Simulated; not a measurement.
F started on a P site in chalcopyrite CdSiP2, 64 atoms, charge 0

The calculation used an electronic-structure code, DFT, PBEsol, PAW, plane waves.

Command:

```sh
dft run in.yaml --threads 8 --pin off --max-ram 118750MiB --runs-dir r --events-out ev --progress --plain --backend cuda --devices 0, --max-vram 170GiB
```

The input less its lattice and atoms:

```yaml
crystal:
  symmetry: { detect: false }
kpoints:
  mp_grid: { grid: [1, 1, 1], shift: [0.25, 0.25, 0.25] }
hamiltonian:
  xc: pbesol
scf:
  occupations: { method: fermi_dirac, width: 0.01 }
relax:
  f_tol: 0.03
  max_steps: 80
  escape_saddle: false
  adjacent_minimum: "off"
output:
  forces: true
  eigenvalues: true
  populations: true
```

Start:

```xyz
64
Lattice="11.2895 -0.0001 0.0000 -0.0001 11.2895 0.0000 0.0000 0.0000 10.5006" Properties=species:S:1:pos:R:3 pbc="T T T"
Cd    0.0189    0.0027    0.0160
Cd    0.0340    5.6474    0.0207
Cd    5.6397   11.2684   10.4955
Cd    5.6610    5.6538    0.0094
Cd    0.0021    2.8455    2.6308
Cd   11.2804    8.4664    2.6310
Cd    5.6418    2.8311    2.6221
Cd    5.6376    8.4606    2.6186
Cd    2.8226    0.0275    7.8555
Cd    2.8358    5.6632    7.8797
Cd    8.4622   11.2819    7.8908
Cd    8.4689    5.6605    7.8733
Cd    2.8202    2.8461    5.2950
Cd    2.8207    8.4735    5.2578
Cd    8.4694    2.8026    5.2559
Cd    8.4741    8.4526    5.2583
Si    0.0094    0.0139    5.2358
Si    0.0188    5.6611    5.2580
Si    5.6215   11.2887    5.2353
Si    5.6565    5.6678    5.2437
Si    2.8283    0.0057    2.6157
Si    2.7885    5.6465    2.6236
Si    8.5032    0.0108    2.6044
Si    8.4222    5.6450    2.6365
Si    2.8404    2.8025    0.0206
Si    2.7823    8.4647   10.4848
Si    8.4785    2.7889    0.0097
Si    8.4727    8.4723   10.4995
Si    0.0126    2.8058    7.9084
Si    0.0256    8.4980    7.9176
Si    5.6074    2.8502    7.9026
Si    5.6507    8.4721    7.8775
P     1.6617    1.4147    1.3281
P     1.6500    7.0877    1.3271
P     7.2991    1.4171    1.3066
P     7.2900    7.0595    1.3040
P     1.1557    1.4457    6.5394
P     1.1686    7.0551    6.5527
P     6.8082    1.4084    6.5527
P     3.9775    4.1764    1.2887
P     3.9899    9.8701    1.3314
P     9.6826    4.2141    1.3338
P     9.6394    9.8580    1.3015
P     4.2083    1.1473    3.9241
P     4.2420    6.7969    3.9415
P     9.8454    1.1724    3.9555
P     9.8359    6.8279    3.9199
P     1.4326    4.4672    3.9338
P     1.4552   10.1248    3.9273
P     7.0432    4.4390    3.9585
P     7.0654   10.1177    3.9075
P     1.4196    3.9810    9.1618
P     1.3870    9.6468    9.2140
P     7.0709    3.9930    9.1819
P     7.0503    9.6037    9.2057
P     4.4833    4.2334    6.5446
P     4.4801    9.8865    6.5808
P    10.1195    4.2443    6.5289
P    10.1350    9.8857    6.5745
P     4.2152    1.6840    9.1786
P     4.2028    7.3114    9.1545
P     9.8399    1.6336    9.1743
P     9.8550    7.2691    9.1801
F     6.8012    7.0838    6.5762
```

Steps:

```json
{"step": "start", "energy less the first (eV)": "0.000", "largest force component (eV/Å)": "0.878"}
{"step": "1", "energy less the first (eV)": "-0.366", "largest force component (eV/Å)": "0.332"}
{"step": "2", "energy less the first (eV)": "-0.447", "largest force component (eV/Å)": "0.397"}
{"step": "3", "energy less the first (eV)": "-0.519", "largest force component (eV/Å)": "0.355"}
{"step": "4", "energy less the first (eV)": "-0.671", "largest force component (eV/Å)": "1.001"}
{"step": "5", "energy less the first (eV)": "-1.049", "largest force component (eV/Å)": "1.395"}
{"step": "6", "energy less the first (eV)": "-1.386", "largest force component (eV/Å)": "0.826"}
{"step": "7", "energy less the first (eV)": "-1.665", "largest force component (eV/Å)": "0.397"}
{"step": "8", "energy less the first (eV)": "-1.790", "largest force component (eV/Å)": "0.185"}
{"step": "9", "energy less the first (eV)": "-1.833", "largest force component (eV/Å)": "0.177"}
{"step": "10", "energy less the first (eV)": "-1.848", "largest force component (eV/Å)": "0.170"}
{"step": "11", "energy less the first (eV)": "-1.863", "largest force component (eV/Å)": "0.081"}
{"step": "12", "energy less the first (eV)": "-1.877", "largest force component (eV/Å)": "0.136"}
{"step": "13", "energy less the first (eV)": "-1.887", "largest force component (eV/Å)": "0.058"}
{"step": "14", "energy less the first (eV)": "-1.890", "largest force component (eV/Å)": "0.028"}
```

A structure on the way, about -0.45 eV from the start:

```
Cd Si P F
1.0
    11.28946   -0.00006   -0.00003
    -0.00006   11.28946   -0.00003
    -0.00003   -0.00003   10.50063
Cd Si P F
16 16 31 1
Cartesian
  11.2888 0.0170 0.0103
  11.2853 5.6648 10.4928
  5.6201 0.0421 0.0479
  5.6386 5.6579 0.0101
  11.2785 2.8183 2.6385
  11.2655 8.4589 2.6635
  5.6118 2.7930 2.5997
  5.6373 8.4604 2.6440
  2.8242 0.0106 7.8711
  2.8607 5.6425 7.8741
  8.4622 0.0050 7.9084
  8.4506 5.7164 7.8025
  2.8282 2.8197 5.2524
  2.8498 8.4558 5.2625
  8.4605 2.8095 5.2391
  8.4477 8.4136 5.3193
  11.2858 11.2784 5.2562
  0.0020 5.6490 5.2570
  5.6404 11.2826 5.2612
  5.7315 5.6076 5.2243
  2.8107 11.2761 2.6235
  2.8256 5.6481 2.6462
  8.4612 11.2659 2.6393
  8.4704 5.6325 2.6036
  2.8159 2.8355 10.4942
  2.8376 8.4535 10.4886
  8.4642 2.8559 10.4724
  8.4648 8.4882 0.0010
  11.2808 2.8430 7.8628
  0.0131 8.4746 7.8773
  5.6486 2.8383 7.8575
  5.7078 8.5002 7.8786
  1.6515 1.4174 1.3180
  1.6485 7.0644 1.3255
  7.3235 1.4235 1.3142
  7.2997 7.0615 1.3143
  1.1537 1.4119 6.5647
  1.1740 7.0453 6.5661
  6.8163 1.3972 6.5652
  3.9780 4.2404 1.3041
  3.9875 9.8615 1.3124
  9.6495 4.2324 1.2923
  9.6436 9.8731 1.3140
  4.2215 1.1502 3.9361
  4.2673 6.7796 3.9685
  9.8741 1.1492 3.9330
  9.8381 6.8102 3.9644
  1.4010 4.4691 3.9445
  1.4080 10.0979 3.9526
  7.0601 4.4198 3.8643
  7.0594 10.0725 3.9895
  1.4011 4.0070 9.1702
  1.4159 9.6393 9.1916
  7.0525 4.0434 9.1398
  7.0356 9.6816 9.2418
  4.5040 4.2414 6.5270
  4.4819 9.8666 6.5820
  10.0929 4.2395 6.5415
  10.1116 9.8732 6.5870
  4.2361 1.6724 9.1829
  4.2768 7.3097 9.1624
  9.8811 1.6706 9.1861
  9.8575 7.3233 9.1685
  6.6933 7.0627 6.5702
```

End:

```xyz
64
Lattice="11.2895 -0.0001 0.0000 -0.0001 11.2895 0.0000 0.0000 0.0000 10.5006" Properties=species:S:1:pos:R:3 pbc="T T T"
Cd   11.2890    0.0098    0.0191
Cd    0.0299    5.7019    0.0007
Cd    5.5931    0.0859    0.1068
Cd    5.6193    5.7198   10.4937
Cd   11.2755    2.8241    2.6238
Cd   11.2409    8.4178    2.7426
Cd    5.5735    2.7522    2.5156
Cd    5.6695    8.4699    2.6684
Cd    2.8497    0.0186    7.8777
Cd    2.9258    5.7154    7.8866
Cd    8.5132    0.0357    7.9627
Cd    8.6176    5.6050    8.0138
Cd    2.7174    2.8139    5.2028
Cd    2.8992    8.4776    5.3199
Cd    8.4534    2.8005    5.2457
Cd    8.1344    8.4249    5.7400
Si   11.2838   11.2661    5.2593
Si   11.2510    5.7121    5.2500
Si    5.6193    0.0278    5.2303
Si    5.5876    5.3582    5.0580
Si    2.7954   11.2750    2.6173
Si    2.8044    5.6681    2.6001
Si    8.4838   11.2643    2.6634
Si    8.4702    5.6812    2.6320
Si    2.8006    2.8604   10.4726
Si    2.9197    8.4709   10.4259
Si    8.4702    2.8841    0.0021
Si    8.4688    8.5424    0.0296
Si    0.0131    2.8570    7.8632
Si    0.0387    8.5073    7.8677
Si    5.6420    2.8067    7.8386
Si    6.0159    8.5900    7.7361
P     1.6509    1.4296    1.3080
P     1.6775    7.1221    1.2992
P     7.3582    1.4179    1.3254
P     7.3034    7.0801    1.3099
P     1.1494    1.3943    6.5761
P     1.1827    7.0546    6.5747
P     6.8299    1.3830    6.5677
P     3.9690    4.2626    1.2734
P     4.0006    9.8581    1.3393
P     9.6651    4.2856    1.3043
P     9.6831    9.8706    1.3595
P     4.1865    1.1822    3.9114
P     4.2381    6.7665    3.9390
P     9.8885    1.1600    3.9447
P     9.6861    6.9110    4.1162
P     1.3504    4.5323    3.9127
P     1.4260   10.0868    3.9718
P     7.0650    4.3319    3.7794
P     7.0732   10.0882    4.0241
P     1.4240    4.0566    9.1432
P     1.4360    9.6571    9.1968
P     7.0056    4.0333    9.1699
P     7.0506    9.7837    9.3278
P     4.4117    4.1463    6.5155
P     4.5405    9.9142    6.6050
P    10.1090    4.2284    6.5187
P    10.1047    9.8754    6.5906
P     4.2303    1.6799    9.2014
P     4.4189    7.3977    9.0447
P     9.9058    1.7178    9.2176
P     9.8830    7.3858    9.1983
F     6.5067    6.2953    6.0417
```

The calculation finished and met its thresholds.

Time: 11 s of wall time on one NVIDIA GB200 with 8 processor threads, on a host shared with other runs; peak host memory 2 GiB.

How much energy did the relaxation gain, and which atom moved most?

1.89 eV in 14 steps, from a start with small random displacements; atom 64 (F) moved 1.00 Å, the median atom 0.08 Å (drift of the whole cell removed).

The one k point has no symmetry partners, which can distort the end along one axis.
